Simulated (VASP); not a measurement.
**W2C3: relaxation of cell and atoms with PBE**

The system is W2C3.

```xyz
5
Lattice="3.2382 0.0000 0.0000 0.0000 3.2382 0.0000 0.0000 0.0000 6.0005" Properties=species:S:1:pos:R:3 pbc="T T T"
W     1.6191    0.0000    1.5362
W     0.0000    1.6191    4.4644
C     0.0000    0.0000    0.0000
C     1.6191    0.0000    3.7900
C     0.0000    1.6191    2.2105
```

The cell was built by a generator and needn't be a form met in nature.

```yaml
Program: VASP 6.6.1
Task: relaxation of cell and atoms
Functional: PBE
Potentials_or_basis: VASP PAW PBE potentials, release 64 (W_sv, C)
Cutoff: 520 eV
k_mesh: 5 × 5 × 3
Occupations: gaussian, width 0.15 eV
Spin: no spin polarisation
Further_INCAR_settings: PREC = Normal; ALGO = Fast; EDIFF = 0.0001; IBRION = 2; EDIFFG = -0.08; NSW = 24; ISIF = 3
```

- Relaxed volume: 10.36 Å³/atom
- Relaxed cell: a = 2.938 Å, b = 2.938 Å, c = 6.003 Å, α = 90.00°, β = 90.00°, γ = 90.00°
- Space group after relaxing (to 0.05 Å): P-4m2 (No. 115)
- Energy gained by relaxing: 436.9 meV/atom
- Ionic steps: 12
- Pressure after relaxing: -0.4 GPa
- Largest force after relaxing: 0.065 eV/Å
- Band gap on the k mesh: none (metal or under the smearing width)

Forces in eV/Å, atoms in the order of the input:
```
W    0.000  0.000 -0.035
W    0.000  0.000  0.035
C    0.000  0.000  0.000
C    0.000  0.000 -0.065
C    0.000  0.000  0.065
```

Stress tensor (GPa, compression positive):
```
-0.49  0.00  0.00
 0.00 -0.49  0.00
 0.00  0.00 -0.26
```

Step by step:
```
step  energy change (eV)  largest force (eV/Å)  pressure (GPa)  volume (Å³)
   1              0.0000                0.1677          -41.56        62.92
   2              5.0527                2.0492          211.64        37.47
   3             -1.9898                0.5568           -3.51        52.29
   4             -2.0130                0.5903            1.01        51.56
   5             -2.0163                0.6107            3.84        51.14
   6             -2.1327                0.4586            4.86        51.18
   7             -2.1730                0.2538            3.74        51.19
   8             -2.1682                0.0565           -5.55        52.67
   9             -2.1824                0.1541           -0.27        51.84
  10             -2.1823                0.1482           -0.63        51.88
  11             -2.1823                0.1502           -0.79        51.87
  12             -2.1845                0.0646           -0.41        51.81
```

Final structure:
```yaml
crystal:
  lattice:
    - [2.93787, 0.00000, 0.00000]
    - [0.00000, 2.93787, 0.00000]
    - [0.00000, 0.00000, 6.00282]
  atoms:
    - { symbol: W, position: [0.50000, 0.00000, 0.25371] }
    - { symbol: W, position: [0.00000, 0.50000, 0.74629] }
    - { symbol: C, position: [0.00000, 0.00000, 0.00000] }
    - { symbol: C, position: [0.50000, 0.00000, 0.62975] }
    - { symbol: C, position: [0.00000, 0.50000, 0.37025] }
```

Levels at points of the mesh, in eV from the Fermi level:
```tsv
k point	band 16	band 17	band 18	band 19	band 20	band 21	band 22	band 23	band 24
(0.00, 0.00, 0.00)	-3.13	-1.36	-0.57	-0.57	0.76	0.76	2.08	2.31	2.37
```

It took 39 s on 1 thread of Intel(R) Xeon(R) 6975P-C (Granite Rapids), with other jobs on the host, peak memory 0.14 GiB.

Caveat: the k mesh is coarse (spacing up to 0.39 Å⁻¹), so the values aren't converged; the volume moved by over 15 % at a fixed basis, so the end points are rough; the relaxation stopped at a loose force limit of 0.08 eV/Å, so its end isn't a converged minimum. The run has no spin-orbit coupling, so splittings on W are missing.
